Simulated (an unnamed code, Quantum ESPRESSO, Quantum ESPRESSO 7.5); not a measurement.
## 4 layers of V in Al(111), on the host's sites: ballistic transmission

How well does the junction conduct in the ballistic limit? It is: 4 layers of V in Al(111), on the host's sites.

Method: plane-wave DFT, PBE, GBRV ultrasoft pseudopotentials (cross-check by the unnamed code with PAW datasets), in Quantum ESPRESSO 7.5.

### 1. Set-up

The cell holds 24 atoms: 20 Al and 4 V. Cell: a = 2.857 Å, b = 2.857 Å, c = 54.214 Å, α = 90.0°, β = 90.0°, γ = 60.0°. It derives from Al. Regions: left lead, 9 atoms (9 Al); channel, 6 atoms (4 V and 2 Al); right lead, 9 atoms (9 Al). The structure is stacked along c, and the current runs across the ab planes.

This run has no spin polarisation, although V can carry a moment. A spin-polarised state was not tried and may lie lower.

### 2. SCF with pw.x

One periodic cell holds a stretch of lead, the junction and more lead; the atoms stay as built.

The input, scf.in:

```
&control
  prefix = 'scf'
  outdir = './out'
  pseudo_dir = './pseudo'
  calculation = 'scf'
  tprnfor = .true.
/
&system
  ibrav = 0
  nat = 24
  ntyp = 2
  ecutwfc = 40
  ecutrho = 200
  occupations = 'smearing'
  smearing = 'mv'
  degauss = 0.01
/
&electrons
  conv_thr = 1e-07
  mixing_beta = 0.25
  electron_maxstep = 120
  mixing_mode = 'local-TF'
/
ATOMIC_SPECIES
  Al  26.9815  al_pbe_v1.uspp.F.UPF
  V   50.9415  v_pbe_v1.4.uspp.F.UPF
CELL_PARAMETERS angstrom
  2.85671139599365 0.00000000000000 0.00000000000000
  1.42835569799683 2.47398464021101 0.00000000000000
  0.00000000000000 0.00000000000000 54.21440117868111
ATOMIC_POSITIONS crystal
  Al  0.000000000000 0.000000000000 0.000000000000
  Al  0.333333333000 0.333333333000 0.043023533172
  Al  0.666666667000 0.666666667000 0.086047066345
  Al  0.000000000000 0.000000000000 0.129070599517
  Al  0.333333333000 0.333333333000 0.172094132689
  Al  0.666666667000 0.666666667000 0.215117665861
  Al  0.000000000000 0.000000000000 0.258141199034
  Al  0.333333333000 0.333333333000 0.301164732206
  Al  0.666666667000 0.666666667000 0.344188265378
  V   0.000000000000 0.000000000000 0.383141199034
  V   0.333333333000 0.333333333000 0.418023533172
  V   0.666666667000 0.666666667000 0.452905867311
  V   0.000000000000 0.000000000000 0.487788201450
  Al  0.333333333000 0.333333333000 0.526741135105
  Al  0.666666667000 0.666666667000 0.569764668277
  Al  0.000000000000 0.000000000000 0.612788201450
  Al  0.333333333000 0.333333333000 0.655811734622
  Al  0.666666667000 0.666666667000 0.698835267794
  Al  0.000000000000 0.000000000000 0.741858800966
  Al  0.333333333000 0.333333333000 0.784882334139
  Al  0.666666667000 0.666666667000 0.827905867311
  Al  0.000000000000 0.000000000000 0.870929400483
  Al  0.333333333000 0.333333333000 0.913952933655
  Al  0.666666667000 0.666666667000 0.956976466828
K_POINTS automatic
  10 10 1 0 0 0
```

The run is started by

```
> OMP_NUM_THREADS=1 mpirun -n 4 pw.x -nk 4 -in scf.in > scf.out
```

Log:

```text
Program PWSCF v.7.5 starts
[citation notice left out]

     Parallel version (MPI & OpenMP), running on       4 processor cores
     Number of MPI processes:                 4
     Threads/MPI process:                     1

     MPI processes distributed on     1 nodes
[...]
Current dimensions of program PWSCF are:
     Max number of different atomic species (ntypx) = 10
     Max number of k-points (npk) =  40000
     Max angular momentum in pseudopotentials (lmaxx) =  4
     Message from routine setup:
     using ibrav=0 with symmetry is DISCOURAGED, use correct ibrav instead

     K-points division:     npool     =       4
     Subspace diagonalization in iterative solution of the eigenvalue problem:
     a serial algorithm will be used

     G-vector sticks info
     --------------------
     sticks:   dense  smooth     PW     G-vecs:    dense   smooth      PW
     Sum         397     313    109               123041    88097   16097

     Using Slab Decomposition

     bravais-lattice index     =            0
     lattice parameter (alat)  =       5.3984  a.u.
     unit-cell volume          =    2585.6791 (a.u.)^3
     number of atoms/cell      =           24
     number of atomic types    =            2
     number of electrons       =       112.00
     number of Kohn-Sham states=           67
     kinetic-energy cutoff     =      40.0000  Ry
     charge density cutoff     =     200.0000  Ry
     scf convergence threshold =      1.0E-07
     mixing beta               =       0.2500
     number of iterations used =            8  local-TF  mixing
     Exchange-correlation=  SLA  PW   PBX  PBC
                           (   1   4   3   4   0   0   0)

     celldm(1)=   5.398402  celldm(2)=   0.000000  celldm(3)=   0.000000
     celldm(4)=   0.000000  celldm(5)=   0.000000  celldm(6)=   0.000000

     crystal axes: (cart. coord. in units of alat)
               a(1) = (   1.000000   0.000000   0.000000 )
               a(2) = (   0.500000   0.866025   0.000000 )
               a(3) = (   0.000000   0.000000  18.977906 )

     reciprocal axes: (cart. coord. in units 2 pi/alat)
               b(1) = (  1.000000 -0.577350  0.000000 )
               b(2) = (  0.000000  1.154701  0.000000 )
               b(3) = (  0.000000  0.000000  0.052693 )

     PseudoPot. # 1 for Al read from file:
     ./pseudo/al_pbe_v1.uspp.F.UPF
     Pseudo is Ultrasoft + core correction, Zval =  3.0
     Generated by new atomic code, or converted to UPF format
     Using radial grid of  893 points,  3 beta functions with:
                l(1) =   0
                l(2) =   1
                l(3) =   2
     Q(r) pseudized with  8 coefficients,  rinner =    0.900   0.900   0.900
                                                       0.900   0.900

     PseudoPot. # 2 for V  read from file:
     ./pseudo/v_pbe_v1.4.uspp.F.UPF
     Pseudo is Ultrasoft + core correction, Zval = 13.0
     Generated by new atomic code, or converted to UPF format
     Using radial grid of  853 points,  6 beta functions with:
                l(1) =   0
                l(2) =   0
                l(3) =   1
                l(4) =   1
                l(5) =   2
                l(6) =   2
     Q(r) pseudized with  8 coefficients,  rinner =    1.100   1.100   1.100
                                                       1.100   1.100

     atomic species   valence    mass     pseudopotential
     Al                3.00    26.98150     Al( 1.00)
     V                13.00    50.94150     V ( 1.00)

      6 Sym. Ops. (no inversion) found

   Cartesian axes

     site n.     atom                  positions (alat units)
         1        Al     tau(   1) = (   0.0000000   0.0000000   0.0000000  )
         2        Al     tau(   2) = (   0.5000000   0.2886751   0.8164966  )
         3        Al     tau(   3) = (   1.0000000   0.5773503   1.6329932  )
         4        Al     tau(   4) = (   0.0000000   0.0000000   2.4494897  )
         5        Al     tau(   5) = (   0.5000000   0.2886751   3.2659863  )
         6        Al     tau(   6) = (   1.0000000   0.5773503   4.0824829  )
         7        Al     tau(   7) = (   0.0000000   0.0000000   4.8989795  )
         8        Al     tau(   8) = (   0.5000000   0.2886751   5.7154761  )
         9        Al     tau(   9) = (   1.0000000   0.5773503   6.5319726  )
        10        V      tau(  10) = (   0.0000000   0.0000000   7.2712178  )
        11        V      tau(  11) = (   0.5000000   0.2886751   7.9332114  )
        12        V      tau(  12) = (   1.0000000   0.5773503   8.5952051  )
        13        V      tau(  13) = (   0.0000000   0.0000000   9.2571988  )
        14        Al     tau(  14) = (   0.5000000   0.2886751   9.9964439  )
        15        Al     tau(  15) = (   1.0000000   0.5773503  10.8129405  )
        16        Al     tau(  16) = (   0.0000000   0.0000000  11.6294371  )
        17        Al     tau(  17) = (   0.5000000   0.2886751  12.4459336  )
        18        Al     tau(  18) = (   1.0000000   0.5773503  13.2624302  )
        19        Al     tau(  19) = (   0.0000000   0.0000000  14.0789268  )
        20        Al     tau(  20) = (   0.5000000   0.2886751  14.8954234  )
        21        Al     tau(  21) = (   1.0000000   0.5773503  15.7119200  )
        22        Al     tau(  22) = (   0.0000000   0.0000000  16.5284165  )
        23        Al     tau(  23) = (   0.5000000   0.2886751  17.3449131  )
        24        Al     tau(  24) = (   1.0000000   0.5773503  18.1614097  )

     number of k points=    14  Marzari-Vanderbilt smearing, width (Ry)=  0.0100
                       cart. coord. in units 2pi/alat
        k(    1) = (   0.0000000   0.0000000   0.0000000), wk =   0.0200000
        k(    2) = (   0.0000000   0.1154701   0.0000000), wk =   0.1200000
        k(    3) = (   0.0000000   0.2309401   0.0000000), wk =   0.1200000
        k(    4) = (   0.0000000   0.3464102   0.0000000), wk =   0.1200000
        k(    5) = (   0.0000000   0.4618802   0.0000000), wk =   0.1200000
        k(    6) = (   0.0000000  -0.5773503   0.0000000), wk =   0.0600000
        k(    7) = (   0.1000000   0.1732051   0.0000000), wk =   0.1200000
        k(    8) = (   0.1000000   0.2886751   0.0000000), wk =   0.2400000
        k(    9) = (   0.1000000   0.4041452   0.0000000), wk =   0.2400000
        k(   10) = (   0.1000000  -0.6350853   0.0000000), wk =   0.2400000
[...]
k(   14) = (   0.3000000  -0.6350853   0.0000000), wk =   0.1200000

     Dense  grid:   123041 G-vectors     FFT dimensions: (  25,  25, 480)

[...]
total energy              =    -714.39839952 Ry
     estimated scf accuracy    <       0.00004134 Ry

     iteration # 24     ecut=    40.00 Ry     beta= 0.25
[...]
negative rho (up, down):  4.397E-03 0.000E+00

[...]
total energy              =    -714.39840050 Ry
     estimated scf accuracy    <       0.00000030 Ry

     iteration # 25     ecut=    40.00 Ry     beta= 0.25
[...]
negative rho (up, down):  4.396E-03 0.000E+00

[...]
total energy              =    -714.39840055 Ry
     estimated scf accuracy    <       0.00000095 Ry

     iteration # 26     ecut=    40.00 Ry     beta= 0.25
[...]
negative rho (up, down):  4.397E-03 0.000E+00

[...]
End of self-consistent calculation

          k = 0.0000 0.0000 0.0000 ( 11259 PWs)   bands (ev):

   -54.7014 -54.6868 -54.4342 -54.2640 -28.8814 -28.7126 -28.3267 -28.3267
   -28.3140 -28.3140 -28.2604 -28.1070 -28.1070 -27.9648 -27.9648 -27.7962
    -2.0291  -1.9803  -1.8938  -1.7822  -1.6322  -1.4523  -1.2449  -1.0122
    -0.7491  -0.4517  -0.1316   0.2217   0.5987   1.0100   1.4284   1.9008
     2.3235   2.8788   3.0535   3.7066   3.8752   4.6062   4.8984   5.6378
     5.7402   6.1121   6.5739   7.0788   7.7395   8.4613   8.7785   8.7785
     8.9710   8.9710   9.1629   9.4676   9.4676   9.5140   9.5140   9.9543
    10.2335  10.5760  10.8041  10.8041  10.8587  11.3420  11.3420  11.4558
    11.5095  11.5095  11.6537

          k = 0.0000 0.1155 0.0000 ( 11219 PWs)   bands (ev):

   -54.6930 -54.6800 -54.4279 -54.2642 -28.8613 -28.7154 -28.3949 -28.3635
   -28.3395 -28.3243 -28.2420 -28.1381 -28.1163 -27.9750 -27.9661 -27.7973
    -1.7872  -1.7385  -1.6522  -1.5408  -1.3910  -1.2114  -1.0043  -0.7721
    -0.5093  -0.2125   0.1073   0.4598   0.8369   1.2470   1.6669   2.1372
     2.5678   3.1158   3.3134   3.9397   4.1147   4.8299   5.1331   5.8495
     5.9694   6.3254   6.7709   7.2731   7.9065   8.5478   8.7332   8.7568
     8.8351   9.0917   9.1460   9.2545   9.5205   9.6109   9.6521   9.8603
    10.1795  10.5072  10.6592  10.6857  11.0008  11.1156  11.3278  11.4194
    11.6478  11.6557  12.1198

          k = 0.0000 0.2309 0.0000 ( 11109 PWs)   bands (ev):

   -54.6710 -54.6620 -54.4105 -54.2656 -28.8116 -28.7260 -28.5286 -28.4641
   -28.3728 -28.3512 -28.2835 -28.1981 -28.1393 -27.9871 -27.9711 -27.8118
    -1.0637  -1.0153  -0.9294  -0.8186  -0.6695  -0.4909  -0.2849  -0.0542
     0.2073   0.5022   0.8207   1.1706   1.5471   1.9536   2.3757   2.8400
     3.2855   3.8164   4.0604   4.6124   4.8131   5.4776   5.7831   6.3855
     6.6125   6.8840   7.2539   7.7903   8.1846   8.2338   8.4127   8.7643
     8.9253   8.9704   9.1160   9.5670   9.5809   9.7882   9.8612  10.0351
    10.1388  10.3788  10.6814  10.7637  10.9880  11.3132  11.4603  11.6485
    11.8503  12.1589  12.4451

          k = 0.0000 0.3464 0.0000 ( 11068 PWs)   bands (ev):

   -54.6438 -54.6393 -54.3858 -54.2708 -28.7836 -28.7371 -28.6506 -28.5871
   -28.4133 -28.3839 -28.3639 -28.2429 -28.1661 -27.9943 -27.9797 -27.8454
     0.1350   0.1830   0.2682   0.3779   0.5255   0.7021   0.9058   1.1336
     1.3922   1.6831   1.9981   2.3428   2.7157   3.1149   3.5349   3.9877
     4.4392   4.9441   5.1500   5.6013   5.8668   6.2965   6.5688   6.9106
     7.3947   7.5566   7.6489   7.7643   8.1740   8.2780   8.4527   8.7893
     8.8946   9.0009   9.1530   9.2911   9.4323   9.6008   9.6476   9.7826
     9.9160  10.0388  10.1817  10.3125  10.3520  10.3667  10.6056  10.6489
    10.7528  10.8164  10.9023

          k = 0.0000 0.4619 0.0000 ( 10960 PWs)   bands (ev):

   -54.6220 -54.6205 -54.3604 -54.2806 -28.8119 -28.7916 -28.6927 -28.6699
   -28.4456 -28.4099 -28.3912 -28.2748 -28.1869 -28.0071 -27.9880 -27.8805
     1.7979   1.8451   1.9289   2.0366   2.1816   2.3545   2.5538   2.7758
     3.0281   3.3106   3.6168   3.9494   4.3100   4.6892   5.0909   5.5023
     5.8909   5.9566   6.1044   6.3281   6.4520   6.4892   6.5510   6.6017
     6.6759   6.7956   6.8207   6.9223   7.0783   7.1675   7.3780   7.5109
     7.6170   7.7633   7.8371   8.1014   8.2774   8.4122   8.6176   8.6783
     8.7777   8.9461   9.1179   9.3119   9.4827   9.5931   9.7057   9.8767
    10.0071  10.3435  10.4724

          k = 0.0000-0.5774 0.0000 ( 10932 PWs)   bands (ev):

   -54.6137 -54.6132 -54.3476 -54.2874 -28.8399 -28.8130 -28.7205 -28.6864
   -28.4578 -28.4198 -28.3713 -28.2974 -28.1948 -28.0161 -27.9914 -27.8945
     3.9051   3.9058   3.9494   3.9521   4.0279   4.0344   4.1282   4.1387
     4.2610   4.2796   4.4119   4.4441   4.5874   4.6631   4.8223   4.8750
     5.0491   5.1067   5.2977   5.3575   5.5709   5.6340   5.8229   5.8633
     6.0311   6.0918   6.1818   6.2567   6.5857   6.6565   7.0544   7.0750
     7.1070   7.3523   7.5318   7.7115   7.7606   8.0442   8.1733   8.3499
     8.5535   8.7213   8.8962   8.9987   9.0496   9.4482   9.5685   9.5886
     9.8893   9.8931   9.9909

[...]
the Fermi energy is     9.2312 ev

!    total energy              =    -714.39840055 Ry
     estimated scf accuracy    <       0.00000004 Ry
     smearing contrib. (-TS)   =       0.00032827 Ry
     internal energy E=F+TS    =    -714.39872882 Ry

     The total energy is F=E-TS. E is the sum of the following terms:
     one-electron contribution =  -11453.10028626 Ry
     hartree contribution      =    5769.62160732 Ry
     xc contribution           =    -164.55101989 Ry
     ewald contribution        =    5133.63097001 Ry

     convergence has been achieved in  26 iterations

     negative rho (up, down):  4.397E-03 0.000E+00

     Forces acting on atoms (cartesian axes, Ry/au):

     atom    1 type  1   force =     0.00000000    0.00000000   -0.00015526
     atom    2 type  1   force =     0.00000000    0.00000000    0.00030181
     atom    3 type  1   force =     0.00000000    0.00000000   -0.00087965
     atom    4 type  1   force =     0.00000000    0.00000000    0.00114160
     atom    5 type  1   force =     0.00000000    0.00000000    0.00002590
     atom    6 type  1   force =     0.00000000    0.00000000   -0.00209260
     atom    7 type  1   force =    -0.00000000   -0.00000000    0.00353900
     atom    8 type  1   force =     0.00000000    0.00000000   -0.00199685
     atom    9 type  1   force =     0.00000000    0.00000000   -0.00541240
     atom   10 type  2   force =     0.00000000    0.00000000    0.00355225
     atom   11 type  2   force =     0.00000000    0.00000000    0.00060200
     atom   12 type  2   force =     0.00000000    0.00000000   -0.00060246
     atom   13 type  2   force =     0.00000000    0.00000000   -0.00355063
     atom   14 type  1   force =     0.00000000    0.00000000    0.00540466
     atom   15 type  1   force =     0.00000000    0.00000000    0.00200334
     atom   16 type  1   force =     0.00000000    0.00000000   -0.00354334
     atom   17 type  1   force =     0.00000000    0.00000000    0.00209235
     atom   18 type  1   force =     0.00000000    0.00000000   -0.00002021
     atom   19 type  1   force =     0.00000000    0.00000000   -0.00114658
     atom   20 type  1   force =     0.00000000    0.00000000    0.00088124
     atom   21 type  1   force =     0.00000000    0.00000000   -0.00029726
     atom   22 type  1   force =     0.00000000    0.00000000    0.00014977
     atom   23 type  1   force =     0.00000000    0.00000000   -0.00040107
     atom   24 type  1   force =     0.00000000    0.00000000    0.00040438

     Total force =     0.011446     Total SCF correction =     0.001037

[...]
=------------------------------------------------------------------------------=
   JOB DONE.
=------------------------------------------------------------------------------=
```

Run time: 3.4 min. Hardware: 4 MPI ranks of Arm Neoverse V2, shared host; peak memory 1.2 GiB; 14 min of CPU time.

Numbers from this step:

| Quantity | Value |
| --- | --- |
| free energy | -9719.8854 eV |
| Fermi energy | 9.231 eV |

The program's own clock; routines nest. Time by routine:

```tsv
routine	wall time (s)	calls
PWSCF	202.9	1
electrons	196.1	1
c_bands	160	26
cegterg	132.6	104
h_psi	92.61	312
fftw	66.26	36822
vloc_psi	60.53	312
sum_band	25.91	26
calbec	23.89	432
add_vuspsi	15.76	312
s_psi	15.74	312
h_psi:calbec	15.59	312
init_run	4.94	1
mix_rho	4.5	26
```

The run needed 26 iterations to bring the estimated error under 1e-07 Ry; the largest force on any atom, held or free, is 0.14 eV/Å.

(Continued in part 2 of 4.)

[Logs are printed without paths, hosts, clocks, repeated set-up lines and the standing remarks that a program may print on its own settings, such as how far it seeks lower states.]

[Hosts, paths, dates, database ids (printed as entryN), source tags and the programs' standing remarks are cut or masked in the printed files.]

[Maps of the electrostatic potential energy from the unnamed code leave out the sawtooth potential of an applied field or a dipole correction, so their vacuum need not be flat; planar profiles and work functions include it.]
